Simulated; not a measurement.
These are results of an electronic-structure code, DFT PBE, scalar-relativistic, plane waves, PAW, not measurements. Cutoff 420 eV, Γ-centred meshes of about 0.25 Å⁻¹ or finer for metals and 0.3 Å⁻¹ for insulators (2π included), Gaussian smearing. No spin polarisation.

These are static total energies at zero pressure.

Two relaxed structures of YRu2Rh4:

A.

```yaml
crystal:
  lattice:
    - [-3.31230, 3.31230, 2.54735]
    - [3.31230, -3.31230, 2.54735]
    - [3.31230, 3.31230, -2.54735]
  atoms:
    - { symbol: Y, position: [0.00000, 0.00000, 0.00000] }
    - { symbol: Ru, position: [0.75000, 0.25000, 0.50000] }
    - { symbol: Ru, position: [0.25000, 0.75000, 0.50000] }
    - { symbol: Rh, position: [0.30107, 0.30107, 0.60214] }
    - { symbol: Rh, position: [0.69893, 0.69893, 0.39786] }
    - { symbol: Rh, position: [0.30107, 0.69893, 0.00000] }
    - { symbol: Rh, position: [0.69893, 0.30107, 0.00000] }
```

B.

```yaml
crystal:
  lattice:
    - [4.19039, -4.90165, 0.00000]
    - [4.19039, 4.90165, 0.00000]
    - [0.00000, 0.00000, 2.79897]
  atoms:
    - { symbol: Y, position: [0.00000, 0.00000, 0.00000] }
    - { symbol: Ru, position: [0.50000, 0.00000, 0.50000] }
    - { symbol: Ru, position: [0.00000, 0.50000, 0.50000] }
    - { symbol: Rh, position: [0.67996, 0.32004, 0.00000] }
    - { symbol: Rh, position: [0.31675, 0.31675, 0.50000] }
    - { symbol: Rh, position: [0.68325, 0.68325, 0.50000] }
    - { symbol: Rh, position: [0.32004, 0.67996, 0.00000] }
```

Task: Which is lower in energy, and by how much?

Result: A is lower, by 0.33 eV/atom. A has space group I4/mmm (No. 139), 16.0 Å³/atom and no gap on its mesh; B has space group Cmmm (No. 65), 16.4 Å³/atom and no gap. Counting all near atoms (those within 1.25 times the shortest distance at each site; a plus sign parts nearer from farther groups; a slash parts the counts of unlike sites), A has Y 4+8, Ru 10, Rh 9+2 and B has Y 8, Ru 8, Rh 10+1/11. In A, around Y lie 4 Rh at 2.82 Å, 8 Rh at 3.16 Å and 8 Ru at 3.55 Å; around Ru lie 2 Ru at 2.55 Å, 8 Rh at 2.71 Å and 4 Y at 3.55 Å; Rh has 4 Rh at 2.64–2.72 Å, 4 Ru at 2.71 Å, 1 Y at 2.82 Å and 2 Y at 3.16 Å. In B, Y has 2 Y at 2.80 Å, 6 Rh at 3.00–3.14 Å and 8 Ru at 3.51 Å; around Ru lie 6 Rh at 2.51–2.61 Å, 2 Ru at 2.80 Å and 4 Y at 3.51 Å; around Rh on a site of symmetry m2m lie 4 Ru at 2.61 Å, 6 Rh at 2.73–2.80 Å and 1 Y at 3.14 Å; 1 more site not described. Both come from trial cells of a structure search.

Trial moments fell under 0.15 μB along the way in I4/mmm and Cmmm; another start might hold them. With atoms moved at random, A came back. B had no clear such test and can be a saddle point.

Wall time of the runs, where recorded: PBE single point (2 runs, 7 atoms), 15 to 42 s each on one thread; PBE cell relaxation (2 runs, 7 atoms), 66 s to 1.8 min each on one thread; PBE phonon run, 15 min on 3 threads. They ran on Intel Xeon 6975P-C (Granite Rapids). Launch command of the longest: `dft run input.yaml --threads 3 --pin off --max-ram 7680MiB --backend cpu --events-out ev --progress --plain --runs-dir out`. The times give a sense of scale, and aren't a controlled comparison. The hosts were shared, and the program was a development build.
